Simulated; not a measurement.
Relaxing an invented SiSn5 structure

These are results of DFT PBE, scalar-relativistic, plane waves, PAW, not measurements. Cutoff 420 eV, Gaussian smearing, Γ-centred meshes. Cell and atoms relax first on a coarse mesh, the cell is then made exact in the group found at 0.06 to 0.08 Å, and last on a converged mesh; the steps can't lower the symmetry of their start. No spin polarisation.

The guess for SiSn5 was made by a generator: random cell by space group and Wyckoff sites (R-3m, No. 166). Its size is a rough estimate.

```
CELL_PARAMETERS angstrom
3.31734 1.91527 4.43432
-3.31734 1.91527 4.43432
0.00000 -3.83053 4.43432
ATOMIC_POSITIONS crystal
Si 0.50000 0.50000 0.50000
Sn 0.50000 0.50000 0.00000
Sn 0.00000 0.50000 0.50000
Sn 0.50000 0.00000 0.50000
Sn 0.15294 0.15294 0.15294
Sn 0.84706 0.84706 0.84706
```

Formation energies are uncorrected and refer to the elements' standard structures at the same level. The references include grey tin.

Question: Where does the relaxation end?

Answer: The symmetry stays R-3m (No. 166). The volume per atom shrinks by 4.3 %, from 28.2 to 27.0 Å³. The shortest distance goes from 2.93 Å (Si–Sn) to 2.83 Å (Si–Sn). Conventional cell: a = 6.728 Å, c = 12.385 Å. Around Si lie 6 Sn at 2.83 Å and 6 Sn at 3.92 Å; Sn on a site of symmetry 2/m has 2 Si at 2.83 Å, 6 Sn at 3.23–3.36 Å and 4 Sn at 3.70 Å; around Sn on a site of symmetry 3m lie 4 Sn at 3.08–3.23 Å, 6 Sn at 3.70 Å, 3 Si at 3.92 Å and 3 Sn at 4.02 Å.

```xyz
6
Lattice="3.3639 1.9421 4.1284 -3.3639 1.9421 4.1284 0.0000 -3.8843 4.1284" Properties=species:S:1:pos:R:3 pbc="T T T"
Si    0.0000    0.0000    6.1925
Sn    0.0000    1.9421    4.1284
Sn   -1.6819   -0.9711    4.1284
Sn    1.6819   -0.9711    4.1284
Sn    0.0000    0.0000    1.5419
Sn    0.0000    0.0000   10.8431
```

Question: How does it come out in energy, and is it a metal?

Answer: The energy over the elements is +0.26 eV/atom. The gap on the 6×6×6 mesh of the 6-atom cell is 0 eV (a metal).

The separate elements lie lower, so it is unstable against them.

The last run used Gaussian smearing of 0.10 eV. Symmetry constrained the relaxation, so the result can be a saddle point. Another cell of the same search, in P-3m1, lies 144 meV/atom lower, so this cell isn't the stable form at this level.

Time and hardware: 3 of the runs behind this (PBE cell relaxation; inputs of 6 to 12 atoms) needed 5.7 s to 2.1 min of wall time each, on one thread of AMD EPYC 9R45 (Zen 5). Launch command: `dft run input.yaml --threads 1 --pin off --max-ram 2560MiB --backend cpu --events-out ev --progress --plain --runs-dir out`. The hosts were shared, so the times are rough. The program was a development build.
